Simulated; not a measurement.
Method: DFT PBE, scalar-relativistic, plane waves, PAW. All cells share a 420 eV cutoff and Γ-centred k meshes spaced about 0.3 Å⁻¹ or finer (0.25 for metals, 2π included). No spin polarisation.

A search over trial structures of Al4B3P gave this relaxed cell.

```cif
data_structure
_symmetry_space_group_name_H-M 'P-3m1'
_symmetry_Int_Tables_number 164
_cell_length_a 3.0392
_cell_length_b 3.0392
_cell_length_c 23.8229
_cell_angle_alpha 90.000
_cell_angle_beta 90.000
_cell_angle_gamma 120.000
_cell_volume 190.56
loop_
_atom_site_label
_atom_site_type_symbol
_atom_site_symmetry_multiplicity
_atom_site_Wyckoff_symbol
_atom_site_fract_x
_atom_site_fract_y
_atom_site_fract_z
_atom_site_occupancy
Al1 Al 2 d 0.66667 0.33333 0.36032 1
Al2 Al 2 c 0.00000 0.00000 0.79239 1
Al3 Al 2 c 0.00000 0.00000 0.93064 1
Al4 Al 2 d 0.33333 0.66667 0.45358 1
B1 B 2 d 0.66667 0.33333 0.86303 1
B2 B 2 d 0.33333 0.66667 0.86044 1
B3 B 2 d 0.33333 0.66667 0.99934 1
P1 P 2 d 0.33333 0.66667 0.28180 1
```

Task: Is it a true minimum?

Result: As far as tested, yes. The phonons at Γ show no imaginary mode. (Phonon run: 12×12×2 k mesh, Gaussian smearing of 0.10 eV.) After random moves of the atoms it relaxes back. Other q points weren't tested. The optical modes at Γ run from 43 to 942 cm⁻¹. Al on its first site has 3 P at 2.56 Å, 3 Al at 2.83 Å and 6 Al at 3.04 Å; around Al on its second site lie 6 B at 2.39–2.43 Å and 3 P at 2.49 Å; B on its first site is surrounded by 3 B at 1.76 Å and 6 Al at 2.38–2.43 Å; P has 6 Al at 2.49–2.56 Å; 4 more sites not described.

Phonons of metals hang on the k mesh and the smearing.

Wall-clock times, where recorded: PBE cell relaxation (16 atoms), 2.1 min on one thread; PBE phonon run, 7.1 min on 3 threads. They ran on Arm Neoverse V1. Launch command of the longer: `dft run input.yaml --threads 3 --pin off --max-ram 7680MiB --backend cpu --events-out ev --progress --plain --runs-dir out`. Each time covers all that its run computed. The hosts were shared, and the program was a development build.
